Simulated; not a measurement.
# Ca4Ge2N: a bulk modulus from differences

The structure comes from a proposed guess, relaxed at this level; another structure or a mixture of phases may lie lower.

These are results of an electronic-structure code, DFT PBE, scalar-relativistic, plane waves, PAW, not measurements. Plane waves to 420 eV, a 10×10×10 mesh through Γ for the 7-atom cell and 0.10 eV Gaussian smearing; no spin polarisation.

```
Ca Ge N
1.0
    -2.44185    2.44185    7.24174
     2.44185   -2.44185    7.24174
     2.44185    2.44185   -7.24174
Ca Ge N
4 2 1
Direct
  0.00000 0.50000 0.50000
  0.50000 0.00000 0.50000
  0.16476 0.16476 0.00000
  0.83524 0.83524 0.00000
  0.62549 0.62549 0.00000
  0.37451 0.37451 0.00000
  0.00000 0.00000 0.00000
```

The cell was set to several volumes, with shape and atoms relaxed at each where symmetry leaves them free. Pressure is positive in compression, and energies count from the lowest row. No row has a gap on its mesh.

| row | V (Å³/atom) | P (GPa) | ΔE (meV/atom) |
| --- | --- | --- | --- |
| 1 | 21.713 | 7.22 | 59.2 |
| 2 | 22.454 | 4.95 | 31.2 |
| 3 | 23.194 | ? | ? |
| 4 | 23.934 | 1.39 | 3.0 |
| 5 | 24.674 | 0.00 | 0.0 |
| 6 | 25.415 | -1.16 | 2.9 |
| 7 | 26.155 | -2.13 | 10.6 |
| 8 | 27.142 | -3.15 | 27.2 |

Problem. Find B = −V·ΔP/ΔV from rows 4 and 6 and from rows 1 and 2, and from the two its slope B′ and its value B0 at zero pressure.

Solution. Rows 4 and 6 give −(23.934 + 25.415)/2 × (-1.16 − (1.39))/(25.415 − 23.934) = 42.5 GPa at a mean pressure of 0.11 GPa. Rows 1 and 2 give −(21.713 + 22.454)/2 × (4.95 − (7.22))/(22.454 − 21.713) = 67.7 GPa at a mean pressure of 6.08 GPa. So B′ = (67.7 − 42.5)/(6.08 − (0.11)) = 4.22 and B0 = 42.5 − 4.22 × (0.11) = 42.0 GPa. A third-order Birch–Murnaghan fit to all the energies gives B0 = 42.1 GPa and B′ = 4.7.

Problem. Estimate the pressure and energy of row 3.

Solution. From row 5, V0 = 24.674 × (1 + (0.00)/42.0) = 24.674 Å³/atom. Murnaghan's form P = (B0/B′)·[(V0/V)^B′ − 1] gives (42.0/4.22) × [(24.674/23.194)^4.22 − 1] = 2.97 GPa; the computed pressure is 3.02 GPa, so the estimate is off by -0.05 GPa. The work of compression from row 4, with the mean of the two pressures, gives ΔE = 3.0 + (2.97 + 1.39)/2 × (23.934 − 23.194)/160.2 × 1000 = 13.1 meV/atom (1 eV/Å³ = 160.2 GPa); the computed value is 13.0 meV/atom.

All volumes keep the k mesh of the relaxed cell. A later test with randomly moved atoms came back to the same energy, though modes that don't fit the test's cell weren't probed.

Wall times, where recorded: PBE fixed-volume relaxation (7 runs, 7 atoms), 2.2 to 3.1 min each; PBE cell relaxation (2 runs, 7 to 14 atoms), 3.1 to 3.5 min each. They ran on one thread of Intel Xeon at 2.7 GHz. Launch command: `dft run input.yaml --threads 1 --pin off --max-ram 2560MiB --backend cpu --events-out ev --progress --plain --runs-dir out`. Each time covers all that its run computed. The hosts were shared with other jobs. The program was a development build.
